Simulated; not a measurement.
# Energy ranking of Ga2TeO3 structures

Computed with DFT PBE, scalar-relativistic, plane waves, PAW. All cells share a 420 eV cutoff and Γ-centred k meshes spaced at most about 0.3 Å⁻¹ (about 0.25 or finer for metals, 2π included). No spin polarisation.

The zero of energy is the elements' standard structures at the same level (O₂ as a molecule); no fitted shifts are applied.

These are static total energies at zero pressure. The comparison covers the computed candidates alone. Weakly bound directions are ill-defined at this level, which has no dispersion term (Cmmm), and this can change margins and order among such cells. These runs have no spin–orbit coupling, which can matter for Te. The reference form of Te is held partly by dispersion forces, which this level lacks.

Invented guesses were relaxed alike, and ends that match in structure were merged. ΔE counts from the first row. Coordination counts O or Te atoms around Ga (for each partner element, those within 1.25 times its shortest distance or 1.15 times the sum of covalent radii, where it is the nearest in units of that sum or under 1.3; a plus sign parts groups by distance over the sum of covalent radii). The ends were matched against large subsets of the Crystallography Open Database and the Materials Project, so a missing match doesn't prove that a structure is unreported.

```
#           reached from  type and space group  atoms  Å³/atom  coordination  ΔE (meV/atom)  gap on mesh (eV)  in databases
1    SrCu2O3 type (Cmmm)         Cmmm (No. 65)      6     33.6          Ga 3              0              0.00      no match
2  Li3MnAs2 type (P-4m2)       P-4m2 (No. 115)      6     14.4          Ga 6            128              0.00      no match
3  LuB2Os3 type (P6/mmm)      P6/mmm (No. 191)      6     12.6          Ga 9            264              0.00      no match
4   Li2Cu3Ge type (R-3m)        R-3m (No. 166)      6     15.2          Ga 7            449              0.00      no match
5            random cell      I4/mmm (No. 139)      6     18.1        Ga 2+4           1182              0.00      no match
```

The lowest: Space group Cmmm (No. 65), orthorhombic, a = 3.037 Å, b = 17.811 Å, c = 7.448 Å. Around Ga lie 3 O at 1.77–1.78 Å; Te is surrounded by 2 Te at 3.04 Å; around O on a site of symmetry m2m lie 2 Ga at 1.78 Å; O on a site of symmetry mmm is surrounded by 2 Ga at 1.77 Å. Its energy over the elements is −0.96 eV/atom. It lies below the elements, which doesn't yet make it stable against other compounds or structures. An observed structure of this formula, if there is one, may be missing.

```yaml
crystal:
  lattice:
    - [1.51863, -8.90571, 0.00000]
    - [1.51863, 8.90571, 0.00000]
    - [0.00000, 0.00000, 7.44834]
  atoms:
    - { symbol: Ga, position: [0.59945, 0.40055, 0.00000] }
    - { symbol: Ga, position: [0.40055, 0.59945, 0.00000] }
    - { symbol: Te, position: [0.00000, 0.00000, 0.50000] }
    - { symbol: O, position: [0.15138, 0.84862, 0.00000] }
    - { symbol: O, position: [0.84862, 0.15138, 0.00000] }
    - { symbol: O, position: [0.50000, 0.50000, 0.00000] }
```

The second: Space group P-4m2 (No. 115), tetragonal, a = 3.595 Å, c = 6.679 Å. Around Ga lie 4 O at 2.02 Å, 2 O at 3.01 Å and 2 Te at 3.01 Å; Te has 4 O at 2.54 Å; around O on its first site lie 4 Ga at 2.02 Å and 4 O at 2.54 Å; around O on its second site lie 4 Ga at 2.02 Å and 4 O at 2.54 Å; 1 more site not described. Counting O or Te atoms around Ga, the first has Ga 3 and the second has Ga 6. Cells relaxed within their symmetry can be saddle points. Some types were kept out of the candidates beforehand, so the set may lack a known form.
